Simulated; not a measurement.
Method: DFT PBE, scalar-relativistic, plane waves, PAW. Settings: cutoff 420 eV, Γ-centred meshes spaced at most about 0.3 Å⁻¹, and about 0.25 Å⁻¹ or finer for metals (2π included), Gaussian smearing. No spin polarisation.

These are static total energies at zero pressure.

Task: Order these relaxed structures of Y₃Ge by energy, lowest first, with the energy over the lowest of them.
A.

```
CELL_PARAMETERS angstrom
5.14167 0.00000 0.00000
-2.57083 4.45282 0.00000
0.00000 0.00000 9.46442
ATOMIC_POSITIONS crystal
Y 0.00000 0.00000 0.25000
Y 0.00000 0.00000 0.75000
Y 0.33333 0.66667 0.57492
Y 0.66667 0.33333 0.07492
Y 0.33333 0.66667 0.92508
Y 0.66667 0.33333 0.42508
Ge 0.33333 0.66667 0.25000
Ge 0.66667 0.33333 0.75000
```

B.

```
CELL_PARAMETERS angstrom
4.69470 0.00000 0.00000
0.00000 4.69470 0.00000
0.00000 0.00000 4.69470
ATOMIC_POSITIONS crystal
Y 0.00000 0.50000 0.50000
Y 0.50000 0.00000 0.50000
Y 0.50000 0.50000 0.00000
Ge 0.00000 0.00000 0.00000
```

C.

```
CELL_PARAMETERS angstrom
3.59921 0.00000 0.00000
-1.79960 3.11701 0.00000
0.00000 0.00000 10.29919
ATOMIC_POSITIONS crystal
Y 0.33333 0.66667 0.21462
Y 0.66667 0.33333 0.50000
Y 0.33333 0.66667 0.78538
Ge 0.00000 0.00000 0.00000
```

D.

```
CELL_PARAMETERS angstrom
5.54293 0.00000 0.00000
0.00000 5.54293 0.00000
0.00000 0.00000 5.54293
ATOMIC_POSITIONS crystal
Y 0.50000 0.00000 0.00000
Y 0.00000 0.50000 0.00000
Y 0.00000 0.00000 0.50000
Ge 0.00000 0.00000 0.00000
```

Result: B (0 meV/atom), A (51 meV/atom), C (108 meV/atom), D (619 meV/atom). Forms: B Cu3Au (L1_2) type, Pm-3m; A Na3As type, P6_3/mmc; C P-6m2; D anti-ReO3 type, Pm-3m. Counting Y atoms around Ge (those within 1.25 times the shortest such distance or 1.15 times the sum of covalent radii; a plus sign parts nearer from farther groups): B has Ge 12; A has Ge 5+6; C has Ge 6; D has Ge 6. All come from invented guesses.

Cells relaxed within their symmetry can be saddle points. Some types were kept out of the candidates beforehand, so the set may lack a known form.
